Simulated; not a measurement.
All numbers below come from DFT PBE, scalar-relativistic, plane waves, PAW. All cells share a 420 eV cutoff and Γ-centred k meshes spaced about 0.3 Å⁻¹ or finer (0.25 for metals, 2π included). No spin polarisation.

These are static total energies at zero pressure.

Two relaxed structures of CdTe2Pb3:

A.

```
CELL_PARAMETERS angstrom
4.37336 0.00000 0.00000
-2.18668 3.78744 0.00000
0.00000 0.00000 12.21897
ATOMIC_POSITIONS crystal
Cd 0.00000 0.00000 0.00000
Te 0.33333 0.66667 0.66928
Te 0.66667 0.33333 0.33072
Pb 0.33333 0.66667 0.16499
Pb 0.66667 0.33333 0.83501
Pb 0.00000 0.00000 0.50000
```

B.

```
CELL_PARAMETERS angstrom
4.60835 0.00000 0.00000
0.00000 4.60835 0.00000
0.00000 0.00000 9.22902
ATOMIC_POSITIONS crystal
Cd 0.50000 0.50000 0.00000
Te 0.50000 0.00000 0.32267
Te 0.00000 0.50000 0.67733
Pb 0.00000 0.00000 0.00000
Pb 0.50000 0.00000 0.67502
Pb 0.00000 0.50000 0.32498
```

Question: Which would you expect to be lower, and how large is the difference?

Answer: B is lower, by 15 meV/atom. A has space group P-3m1 (No. 164), 33.7 Å³/atom and no gap on its mesh; B has space group P-4m2 (No. 115), 32.7 Å³/atom and no gap. Counting Te atoms around Cd and Pb (those within 1.25 times the shortest such distance or 1.15 times the sum of covalent radii; the shortest distance is added where it is long for a bond; a slash parts the counts of unlike sites), A has Cd 6 from 4.8 Å, Pb 3/6 and B has Cd 4 from 3.8 Å, Pb 4 from 3.8 Å/5. The denser one is the lower, and pressure would at first widen the difference. In A, Cd is surrounded by 6 Pb at 3.23 Å; Te is surrounded by 6 Pb at 3.24–3.26 Å; Pb on a site of symmetry 3m is surrounded by 3 Cd at 3.23 Å and 3 Te at 3.24 Å; 1 more site not described. In B, around Cd lie 4 Pb at 3.26 Å, 4 Te at 3.77 Å and 4 Pb at 3.78 Å; Te is surrounded by 5 Pb at 3.25–3.26 Å, 2 Cd at 3.77 Å and 2 Pb at 3.77 Å; around Pb on a site of symmetry -4m2 lie 4 Cd at 3.26 Å, 4 Te at 3.77 Å and 4 Pb at 3.78 Å; 1 more site not described. Both come from trial cells of a structure search, whose lowest cell (C2/m, 33.7 Å³/atom) lies 22 meV/atom below the lower of the two.

For metals, differences of a few meV/atom aren't resolved. These runs have no spin–orbit coupling, which can matter for Pb and Te. With atoms moved at random, B (by 22 meV/atom) fell into a lower structure. A had no clear such test and can be a saddle point. Some types were kept out of the candidates beforehand, so the set may lack a known form.

Wall-clock times, where recorded: PBE cell relaxation (3 runs, 6 atoms), 3.4 to 7.6 min each on 1 to 4 threads; PBE phonon run, 23 min on 3 threads. They ran on Arm Neoverse V1. Launch command of the longest: `dft run input.yaml --threads 3 --pin off --max-ram 7680MiB --backend cpu --events-out ev --progress --plain --runs-dir out`. The times give a sense of scale, and aren't a controlled comparison. The hosts were shared with other jobs. The program was a development build.
